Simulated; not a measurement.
All numbers below come from DFT PBE, scalar-relativistic, plane waves, PAW. All cells share a 420 eV cutoff and Γ-centred k meshes spaced at most about 0.3 Å⁻¹ (about 0.25 or finer for metals, 2π included). No spin polarisation.

All energies are static (0 K, no zero-point motion).

Compare these two cells of GeBi₅O, each relaxed at this level.

A.

```xyz
7
Lattice="3.4294 0.0000 0.0000 -1.7147 2.9700 0.0000 0.0000 0.0000 19.0229" Properties=species:S:1:pos:R:3 pbc="T T T"
Ge    0.0000    0.0000    1.6158
Bi    1.7147    0.9900   16.7425
Bi    0.0000    1.9800   13.8776
Bi    0.0000    0.0000   10.7767
Bi    0.0000    1.9800    4.8200
Bi    1.7147    0.9900    7.7345
O     0.0000    1.9800    0.8358
```

B.

```xyz
14
Lattice="3.8191 0.0000 0.0000 0.0000 3.8191 0.0000 0.0000 0.0000 26.7396" Properties=species:S:1:pos:R:3 pbc="T T T"
Ge    1.9096    0.0000    0.9738
Ge    0.0000    1.9096   25.7658
Bi    1.9096    0.0000   22.8419
Bi    0.0000    1.9096    3.8977
Bi    1.9096    0.0000    5.6993
Bi    0.0000    1.9096    8.1651
Bi    1.9096    0.0000   10.1271
Bi    0.0000    1.9096   12.3229
Bi    0.0000    1.9096   21.0403
Bi    1.9096    0.0000   18.5744
Bi    0.0000    1.9096   16.6124
Bi    1.9096    0.0000   14.4167
O     0.0000    0.0000    0.0000
O     1.9096    1.9096    0.0000
```

Question: Which form is favoured at zero pressure, and by what margin per atom?

Answer: B is lower, by 111 meV/atom. A has space group P3m1 (No. 156), 27.7 Å³/atom and no gap on its mesh; B has space group P4/nmm (No. 129), 27.9 Å³/atom and no gap. Counting Bi or Ge atoms around O (for each partner element, those within 1.25 times its shortest distance or 1.15 times the sum of covalent radii, where it is the nearest in units of that sum or under 1.3), A has O 3 and B has O 4. Both come from invented guesses.

These runs have no spin–orbit coupling, which can matter for Bi. Cells relaxed within their symmetry can be saddle points.
